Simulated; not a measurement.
**BaAl4-type SrAl4**

Computed with an electronic-structure code (plane waves, PAW, 420 eV cutoff): PBE, scalar-relativistic, no spin polarisation, Γ-centred 10×10×10 mesh, 0.05 eV Gaussian smearing. The datasets are the program's generated set soft_2.

```yaml
crystal:
  lattice:
    - [-2.23014, 2.23014, 5.62749]
    - [2.23014, -2.23014, 5.62749]
    - [2.23014, 2.23014, -5.62749]
  atoms:
    - { symbol: Sr, position: [0.00000, 0.00000, 0.00000] }
    - { symbol: Al, position: [0.75000, 0.25000, 0.50000] }
    - { symbol: Al, position: [0.25000, 0.75000, 0.50000] }
    - { symbol: Al, position: [0.38380, 0.38380, 0.00000] }
    - { symbol: Al, position: [0.61620, 0.61620, 0.00000] }
```

The compound is reported in the structure type of the start.

The geometry was relaxed with PBE and stays fixed; the gap of the first row includes a band path, the others are on their meshes. A negative pressure means that the level wants a smaller cell.

| level | k-mesh | gap (eV) | P (GPa) | rough cost (core-min) |
| --- | --- | --- | --- | --- |
| PBE | 10×10×10 | metal | 0.0 | – |
| PBEsol | 10×10×10 | metal | -1.5 | 0.11 |
| LDA | 10×10×10 | metal | -3.1 | 0.12 |
| r²SCAN | 10×10×10, 500 eV | metal | -0.5 | 0.28 |

Task: Give the gap and the pressure for HSE06 (8×8×8).

Result: Gap zero (metallic), pressure -0.5 GPa; cost about 5 core-minutes.

Task: Give the gap and the pressure for PBE with spin–orbit coupling (10×10×10).

Result: Gap zero (metallic), pressure 0.0 GPa; cost about 50 core-seconds.

**Reading the ladder.**

To first order a pressure P at this geometry moves the equilibrium volume by ΔV/V ≈ P/B0, with B0 = 54 GPa from PBE's equation of state: r²SCAN −0.47/53.5 = −0.9 %, about 22.2 Å³/atom; PBEsol −1.51/53.5 = −2.8 %, about 21.8 Å³/atom; LDA −3.08/53.5 = −5.8 %, about 21.1 Å³/atom; HSE06 −0.49/53.5 = −0.9 %, about 22.2 Å³/atom (from 22.39). These are estimates, not relaxations.

The pressures rise from LDA over PBEsol to PBE. The gradient terms favour an uneven density and so weaken the binding; PBEsol's are smaller than PBE's, and LDA has none.

The hybrid's mesh is coarser. The hybrid's pressure is less tightly converged. Pressures are a third of the stress tensor's trace; costs are rough, on shared cores (Intel(R) Xeon(R) 6975P-C (Granite Rapids)).
